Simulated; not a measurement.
KSO$_{2}$, a known structure type with other elements, at an estimated volume

```xyz
16
Lattice="7.0102 0.0000 0.0000 0.0000 7.1798 0.0000 3.4590 0.0000 6.2741" Properties=species:S:1:pos:R:3 pbc="T T T"
O     6.1842    1.3857    5.3644
O     2.5094    1.3857    4.0468
O     4.2849    5.7941    0.9097
O     7.9598    5.7941    2.2273
K     5.3887    6.1100    6.1173
K     3.3049    6.1100    3.2939
K     5.0805    1.0698    0.1569
K     7.1642    1.0698    2.9802
O     0.5043    1.7052    0.5371
O     4.7303    1.7052    2.6000
O     9.9649    5.4746    5.7371
O     5.7389    5.4746    3.6741
S     5.0446    2.4720    5.8098
S     3.6490    2.4720    3.6013
S     5.4246    4.7078    0.4643
S     6.8202    4.7078    2.6728
```

The numbers come from plane-wave PAW DFT: LDA, no spin polarisation, 420 eV, 4×4×4 Γ-centred k points, methfessel-paxton occupations (width 0.0124 eV). Nothing was relaxed.

Stress: The pressure is -9.7 GPa (compression positive), so with the atoms held at these fractions the cell would first shrink; the forces are large, so a full relaxation may end otherwise. The principal stresses -17.5, -9.8, -1.8 GPa differ, so its shape would change too.
Electronic structure: The gap is 1.81 eV, indirect (the least direct gap found is 1.84 eV). A semilocal functional usually gives too small a gap.
Charges: Bader charges in e: K +0.85, S +1.30, O -1.09 to -1.05. In the mean S gives up most and O takes most.
Formation energy: -1.52 eV an atom against the elements' usual phases (free molecules for gases, crystals otherwise, with no correction for O₂ or N₂), so it is bound against them; other compounds may still compete. Relaxing would lower it.

Origin: a known structure type with other elements, at an estimated volume, so it need not be a known compound. Caveats: atoms or cell far from equilibrium.

Time and hardware: the run behind this (16 atoms in its input) needed 5.3 min of wall time on one thread (processor not recorded). The program was a development build.
